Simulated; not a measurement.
# VO, rocksalt type: one geometry, two states

Aim: solve VO, rocksalt type (a structure type of another compound, with these elements put in) from each of its saved states, at one geometry and mesh, and see which is lowest and how they differ.

Program: an electronic-structure code. Level of theory: DFT, PBE, with U_eff = 5.34 eV on V d, plane waves, PAW. These are calculated values, not measurements.

## 1. The cell

It takes space group Fm-3m (No. 225, cubic). Conventional cell: a = 4.305 Å, b = 4.305 Å, c = 4.305 Å, α = 90.00°, β = 90.00°, γ = 90.00°. V (site symmetry m-3m) is surrounded by 6 O at 2.15 Å. O (site symmetry m-3m) is surrounded by 6 V at 2.15 Å.

Symmetry-reduced, conventional setting; the input below types the cell that was run:

```cif
data_structure
_symmetry_space_group_name_H-M 'Fm-3m'
_symmetry_Int_Tables_number 225
_cell_length_a 4.3051
_cell_length_b 4.3051
_cell_length_c 4.3051
_cell_angle_alpha 90.000
_cell_angle_beta 90.000
_cell_angle_gamma 90.000
_cell_volume 79.79
loop_
_atom_site_label
_atom_site_type_symbol
_atom_site_symmetry_multiplicity
_atom_site_Wyckoff_symbol
_atom_site_fract_x
_atom_site_fract_y
_atom_site_fract_z
_atom_site_occupancy
V1 V 4 a 0.00000 0.00000 0.00000 1
O1 O 4 b 0.00000 0.50000 0.00000 1
```

The states: A, V1 up, V2 up (collinear spin); B, V1 up, V2 down (collinear spin). Each run reads its own saved solution as saved_state.

## 2. Run from state A

Contents of input.yaml:

```yaml
crystal:
  lattice:
    - [2.15256551, 2.15256551, 0.0]
    - [-2.15256551, 2.15256551, 0.0]
    - [0.0, 0.0, 4.30513101]
  atoms:
    - { symbol: V, position: [0.0, 0.0, 0.0], spin: 3.0 }
    - { symbol: V, position: [0.5, 0.5, 0.5], spin: 3.0 }
    - { symbol: O, position: [0.0, 0.0, 0.5] }
    - { symbol: O, position: [0.5, 0.5, 0.0] }
kpoints:
  mp_grid: { grid: [7, 7, 5], shift: [0, 0, 0] }
magnetization:
  spin_polarized: true
scf:
  occupations: { method: fermi_dirac }
  lower_state_search: "off"
  max_iter: 200
hamiltonian:
  pseudopotentials: { kind: paw }
  xc: pbe
  hubbard:
    projectors: all-electron-ortho-atomic
    sites: [{ species: V, l: d, u_eff: 5.34 }]
basis:
  ecutwfc: 420
  fft_grid_basis: typed
output:
  forces: true
  stress: true
  eigenvalues: true
  bader: true
  populations: true
  elf: true
  write_potential: true
  volumetric_format: npy
  dos:
    e_range: [-12, 8]
    de: 0.05
    projected: { site_lists: { O: [O], V: [V] } }
checkpoint:
  read: saved_state
```

The log of the run (excerpt; [...] marks lines left out):

```text
Warning: checkpoint.read: basis.xc_grid differs: saved 1, current 2 (points along each axis for each point of the dense box; where the key is left out runs that use forces, runs that use the stress, dielectric runs by a finite field, finite-displacement phonons, runs of [...]
Warning: RAYON_NUM_THREADS=1 ignored (pool sized by the plan → 1); use --threads N
V: projections on atomic orbitals take those of the free atom [Ne] 3s2 3p6 3d3 4s2, of charge +0.00 (hamiltonian.pseudopotentials.projection_atoms); the dataset's partial waves leave at most 5.8e-7 of an orbital's norm unspanned inside its sphere
O: projections on atomic orbitals take those of the free atom [He] 2s2 2p4, of charge +0.00 (hamiltonian.pseudopotentials.projection_atoms); the dataset's partial waves leave at most 1.9e-8 of an orbital's norm unspanned inside its sphere
[...]
Pseudopotentials: kind: paw
Pseudopotential: V, paw, valence charge 13, recommended cutoff 420 eV (normal), V.paw
Pseudopotential: O, paw, valence charge 6, recommended cutoff 420 eV (normal), O.paw
Functional definition: PBE
[...]
Crystal: 4 atoms, lattice volume = 39.896 Å³
Basis set: ecut = 420 eV, 775 PW (Γ), exchange–correlation on 48×48×60 points (8 copies of the dense FFT grid, shifted against one another)
Bands: 27, of which v1, the nominal top of the filled ones, is band 19 counted from 1 (18 counted from 0)
Symmetry: 32 space group operations
Space group: Fm-3m (ITA 225), of the structure as read, at distance tolerance 3.4e-5 Å
[...]
SCF converged after 9 iterations
Magnetization: 6.0000 μB (22.0000 up, 16.0000 down)
Absolute magnetization: 6.0019 μB (∫|ρ↑−ρ↓|, with the PAW one-centre terms)
Spin contamination: 0.0087 ħ² per cell (⟨S²⟩ above its minimum at these occupations)
Per-site moments (μB) at R_I (Å): [(2.295350485156326, 0.8879332708125001), (2.295350485156326, 0.8879332708125001), (0.0541226887844732, 0.8879332708125001), (0.05412268878447319, 0.8879332708125001)]
Free energy (F): -6956.635536 eV
[...]
E sigma→0 (E₀):  -6956.635536 eV
Entropy (-TS):   -0.000001 eV (-0.000 meV/atom)
Fermi energy:    15.590174 eV
[...]
--- Forces (eV/Å), atoms counted from 1 ---
  atom   1  V      0.00000000    -0.00000000     0.00000000
  atom   2  V      0.00000000    -0.00000000     0.00000000
  atom   3  O      0.00000000    -0.00000000     0.00000000
  atom   4  O      0.00000000    -0.00000000     0.00000000
[...]
--- Stress (GPa, compression-positive) ---
       24.616364      -0.000000      -0.000000
       -0.000000      24.616364       0.000000
       -0.000000       0.000000      24.619770
  P = ⅓ Tr σ = 24.6175 GPa (246.175 kbar)
--- Band table (eV; the first three rows and the last of 60) ---
[... band rows left out ...]
[...]
Occupation matrices written to <dir>
--- Löwdin populations: 4 sites ---
  site symbol       q [e]    m [muB]
     0      V     11.9595     2.9492
     1      V     11.9595     2.9492
     2      O      6.9550     0.0346
     3      O      6.9550     0.0346
  spilling = 0.004499 (of n_electrons = 38.000000)
--- Bader charges: 4 sites ---
  site symbol  charge [e]  shift [e]    m [muB]
     0      V      1.4746     0.0031     2.7448
     1      V      1.4746     0.0031     2.7448
     2      O     -1.4746     0.0031     0.2552
     3      O     -1.4746     0.0031     0.2552
  estimated error of the sums over rays = 3.0e-4 e
```

Wall time 17 s (1 thread of an x86-64 CPU, shared host); peak memory 0.41 GiB.

## 3. State A: levels and charges

States per cell by energy window, from dos.tsv and pdos.tsv (tetrahedra; eV from the Fermi level):

| from | to | total | up | down | O p | V d |
| --- | --- | --- | --- | --- | --- | --- |
| -10.0 | -9.0 | 0.02 | 0.02 | 0.00 | 0.01 | 0.01 |
| -9.0 | -8.0 | 0.62 | 0.62 | 0.00 | 0.34 | 0.20 |
| -8.0 | -7.0 | 1.42 | 1.27 | 0.15 | 0.92 | 0.35 |
| -7.0 | -6.0 | 3.21 | 1.56 | 1.65 | 2.19 | 0.76 |
| -6.0 | -5.0 | 4.62 | 2.32 | 2.30 | 3.64 | 0.87 |
| -5.0 | -4.0 | 2.31 | 0.46 | 1.86 | 1.91 | 0.36 |
| -4.0 | -3.0 | 0.96 | 0.92 | 0.04 | 0.28 | 0.66 |
| -3.0 | -2.0 | 2.05 | 2.05 | 0.00 | 0.46 | 1.56 |
| -2.0 | -1.0 | 2.78 | 2.78 | 0.00 | 0.55 | 2.18 |
| -1.0 | 0.0 | 0.00 | 0.00 | 0.00 | 0.00 | 0.00 |
| 0.0 | 1.0 | 0.00 | 0.00 | 0.00 | 0.00 | 0.00 |
| 1.0 | 2.0 | 0.04 | 0.03 | 0.01 | 0.00 | 0.02 |
| 2.0 | 3.0 | 0.66 | 0.32 | 0.34 | 0.02 | 0.50 |

On the mesh the valence top lies at -1.38 eV and the conduction bottom at 0.98 eV on this scale. The bands computed are complete only to about 3.4 eV above the Fermi level.

Gathered by element (positive charge: electrons given up): Löwdin charges also hold the electrons that the projection spills.

| element | atoms | Bader charge (e) | Bader volume (Å³) | Löwdin charge (e) | Bader moment, size (μB) |
| --- | --- | --- | --- | --- | --- |
| V | 2 | +1.47 | 9.3 | +1.04 | 2.74 |
| O | 2 | -1.47 | 10.7 | -0.96 | 0.26 |

The Löwdin projection spills 0.4 % of the electrons and depends on the orbitals chosen; where it disagrees with Bader's partition, neither is an observable.

Eigenvalues of the corrected shells' occupation matrices:

| atom | shell | spin | eigenvalues |
| --- | --- | --- | --- |
| V1 | d | up | 0.13 0.13 1.00 1.00 1.00 |
| V1 | d | down | 0.04 0.04 0.04 0.11 0.11 |
| V2 | d | up | 0.13 0.13 1.00 1.00 1.00 |
| V2 | d | down | 0.04 0.04 0.04 0.11 0.11 |

The main site moments: V1 up, V2 up.

## 4. State B: the run

input.yaml: that of step 2 with these lines changed.

```diff
@@ -7,3 +7,3 @@
     - { symbol: V, position: [0.0, 0.0, 0.0], spin: 3.0 }
-    - { symbol: V, position: [0.5, 0.5, 0.5], spin: 3.0 }
+    - { symbol: V, position: [0.5, 0.5, 0.5], spin: -3.0 }
     - { symbol: O, position: [0.0, 0.0, 0.5] }
@@ -12,2 +12,13 @@
   mp_grid: { grid: [7, 7, 5], shift: [0, 0, 0] }
+  band_path:
+    path:
+      - [0.0, 0.0, 0.0]
+      - [0.5, 0.5, 0.0]
+      - [0.625, 0.375, 0.25]
+      - [0.75, 0.0, 0.0]
+      - [0.0, 0.0, 0.0]
+      - [0.5, 0.0, 0.5]
+      - [0.75, 0.25, 0.0]
+      - [0.5, 0.5, 0.0]
+    npoints: 8
 magnetization:
```

The log of the run (excerpt; [...] marks lines left out):

```text
Warning: checkpoint.read: basis.xc_grid differs: saved 1, current 2 (points along each axis for each point of the dense box; where the key is left out runs that use forces, runs that use the stress, dielectric runs by a finite field, finite-displacement phonons, runs of [...]
Warning: RAYON_NUM_THREADS=1 ignored (pool sized by the plan → 1); use --threads N
V: projections on atomic orbitals take those of the free atom [Ne] 3s2 3p6 3d3 4s2, of charge +0.00 (hamiltonian.pseudopotentials.projection_atoms); the dataset's partial waves leave at most 5.8e-7 of an orbital's norm unspanned inside its sphere
O: projections on atomic orbitals take those of the free atom [He] 2s2 2p4, of charge +0.00 (hamiltonian.pseudopotentials.projection_atoms); the dataset's partial waves leave at most 1.9e-8 of an orbital's norm unspanned inside its sphere
[...]
Pseudopotentials: kind: paw
Pseudopotential: V, paw, valence charge 13, recommended cutoff 420 eV (normal), V.paw
Pseudopotential: O, paw, valence charge 6, recommended cutoff 420 eV (normal), O.paw
[...]
Fermi energy:    15.727719 eV
[...]
--- Forces (eV/Å), atoms counted from 1 ---
  atom   1  V     -0.00000000     0.00000000     0.00000000
  atom   2  V      0.00000000    -0.00000000     0.00000000
  atom   3  O      0.00000000     0.00000000     0.00000000
  atom   4  O     -0.00000000    -0.00000000     0.00000000
[...]
--- Stress (GPa, compression-positive) ---
       20.557802       0.000000      -0.000000
       -0.000000      20.557802       0.000000
       -0.000000       0.000000      17.330373
  P = ⅓ Tr σ = 19.4820 GPa (194.820 kbar)
--- Band table (eV; the first three rows and the last of 60) ---
[... band rows left out ...]
[...]
Occupation matrices written to <dir>
--- Löwdin populations: 4 sites ---
  site symbol       q [e]    m [muB]
     0      V     11.9648     2.8895
     1      V     11.9648    -2.8895
     2      O      6.9491    -0.0100
     3      O      6.9491     0.0100
  spilling = 0.004535 (of n_electrons = 38.000000)
--- Bader charges: 4 sites ---
  site symbol  charge [e]  shift [e]    m [muB]
     0      V      1.4855     0.0031     2.6682
     1      V      1.4855     0.0031    -2.6682
     2      O     -1.4855     0.0031    -0.0809
     3      O     -1.4855     0.0031     0.0809
  estimated error of the sums over rays = 2.9e-4 e
```

Run time: 18 s. Hardware: 1 thread of an x86-64 CPU, shared host; peak memory 0.43 GiB.

## 5. State B: levels and charges

States per cell by energy window, from dos.tsv and pdos.tsv (tetrahedra; eV from the Fermi level):

| from | to | total | up | down | O p | V d |
| --- | --- | --- | --- | --- | --- | --- |
| -9.0 | -8.0 | 0.42 | 0.21 | 0.21 | 0.25 | 0.12 |
| -8.0 | -7.0 | 2.68 | 1.34 | 1.34 | 1.77 | 0.61 |
| -7.0 | -6.0 | 2.46 | 1.23 | 1.23 | 1.71 | 0.59 |
| -6.0 | -5.0 | 5.47 | 2.73 | 2.73 | 4.25 | 1.11 |
| -5.0 | -4.0 | 1.03 | 0.51 | 0.51 | 0.83 | 0.18 |
| -4.0 | -3.0 | 1.18 | 0.59 | 0.59 | 0.32 | 0.85 |
| -3.0 | -2.0 | 3.81 | 1.90 | 1.90 | 0.99 | 2.76 |
| -2.0 | -1.0 | 0.94 | 0.47 | 0.47 | 0.18 | 0.74 |
| -1.0 | 0.0 | 0.00 | 0.00 | 0.00 | 0.00 | 0.00 |
| 0.0 | 1.0 | 0.00 | 0.00 | 0.00 | 0.00 | 0.00 |
| 1.0 | 2.0 | 0.01 | 0.01 | 0.01 | 0.00 | 0.00 |
| 2.0 | 3.0 | 0.75 | 0.38 | 0.38 | 0.02 | 0.53 |
| 3.0 | 4.0 | 2.95 | 1.48 | 1.48 | 0.15 | 2.34 |

On the mesh the valence top lies at -1.78 eV and the conduction bottom at 1.44 eV on this scale.

By element, from the tables in the log (a charge is positive for electrons lost): Löwdin charges also hold the electrons that the projection spills.

| element | atoms | Bader charge (e) | Bader volume (Å³) | Löwdin charge (e) | Bader moment, size (μB) |
| --- | --- | --- | --- | --- | --- |
| V | 2 | +1.49 | 9.2 | +1.04 | 2.67 |
| O | 2 | -1.49 | 10.7 | -0.95 | 0.08 |

Löwdin charges rest on a small set of atomic orbitals that misses 0.5 % of the electrons, so they need not add up to the cell's charge and can differ from Bader's even in sign.

Occupation eigenvalues of the Hubbard shells:

| atom | shell | spin | eigenvalues |
| --- | --- | --- | --- |
| V1 | d | up | 0.13 0.14 0.98 0.98 0.99 |
| V1 | d | down | 0.04 0.05 0.05 0.11 0.11 |
| V2 | d | up | 0.04 0.05 0.05 0.11 0.11 |
| V2 | d | down | 0.13 0.14 0.98 0.98 0.99 |

The main site moments: V1 up, V2 down.

## 6. Results

| state | free energy (meV/atom) | largest site moment (μB) | size of the net moment (μB/cell) | gap (eV) | pressure (GPa) | largest force (eV/Å) | SCF cycles |
| --- | --- | --- | --- | --- | --- | --- | --- |
| A | 102.4 | 2.29 | 6.00 | 2.36 | 24.6 | 0.00 | 9 |
| B | 0.0 | 2.25 | 0.00 | 3.12 | 19.5 | 0.00 | 8 |

State B wins by 102.4 meV per atom over A. Gaps that take in a band path and gaps read on the mesh alone aren't sampled alike. At the same volume their pressures differ by 5.1 GPa. Every run converged, so convergence alone does not show that a state is the lowest.
